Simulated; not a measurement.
Method: DFT PBE, scalar-relativistic, plane waves, PAW. All cells share a 420 eV cutoff and Γ-centred k meshes spaced at most about 0.3 Å⁻¹ (about 0.25 or finer for metals, 2π included). No spin polarisation.

Each guess is relaxed in cell and atoms at zero pressure, on a coarse mesh first where it starts far from rest and then on a converged one. The steps can't lower the symmetry of the start, but it can rise. Energies are static (0 K, no zero-point motion).

Two unrelaxed guesses for Cd2CuB2:

Guess 1.

```xyz
5
Lattice="4.0435 0.0000 0.0000 -2.0218 3.5018 0.0000 0.0000 0.0000 6.2419" Properties=species:S:1:pos:R:3 pbc="T T T"
Cd    0.0000    2.3346    4.0258
Cd    2.0218    1.1673    2.2161
Cu    0.0000    0.0000    0.0000
B     0.0000    2.3346    1.6134
B     2.0218    1.1673    4.6286
```

Guess 2.

```xyz
5
Lattice="-2.5139 2.5139 3.5013 2.5139 -2.5139 3.5013 2.5139 2.5139 -3.5013" Properties=species:S:1:pos:R:3 pbc="T T T"
Cd    0.0000    0.0000    4.6261
Cd    0.0000    0.0000    2.3766
Cu    0.0000    0.0000    0.0000
B     0.0000    2.5139    0.0000
B     2.5139    0.0000    0.0000
```

Question: Where do they end, and which end is lower?

Answer: Guess 1 ends lower, by 0.47 eV/atom. Guess 1: P-3m1 at 17.7 Å³/atom → P-3m1 at 15.7 Å³/atom; Guess 2: I4/mmm at 17.7 Å³/atom → I4/mmm at 16.5 Å³/atom. Counting B atoms around Cd and Cu (those within 1.25 times the shortest such distance or 1.15 times the sum of covalent radii; the shortest distance is added where it is long for a bond), the end of guess 1 has Cd 1, Cu 6 and the end of guess 2 has Cd 4 from 2.7 Å, Cu 4. End of guess 1. Conventional cell: a = 3.465 Å, c = 7.555 Å. Around Cd lies 1 B at 2.47 Å; around Cu lie 6 B at 2.01 Å; B has 3 Cu at 2.01 Å, 3 B at 2.02 Å and 1 Cd at 2.47 Å. End of guess 2. Conventional cell: a = 3.820 Å, c = 11.278 Å. Cd is surrounded by 4 B at 2.73 Å; around Cu lie 4 B at 1.91 Å; B is surrounded by 2 Cu at 1.91 Å, 4 B at 2.70 Å and 4 Cd at 2.73 Å.

Ends held by symmetry can be saddle points. Even the lowest of the cells shown lies +0.43 eV/atom against the elements. Some candidate types were left out of the draw beforehand, so a known form may be missing.
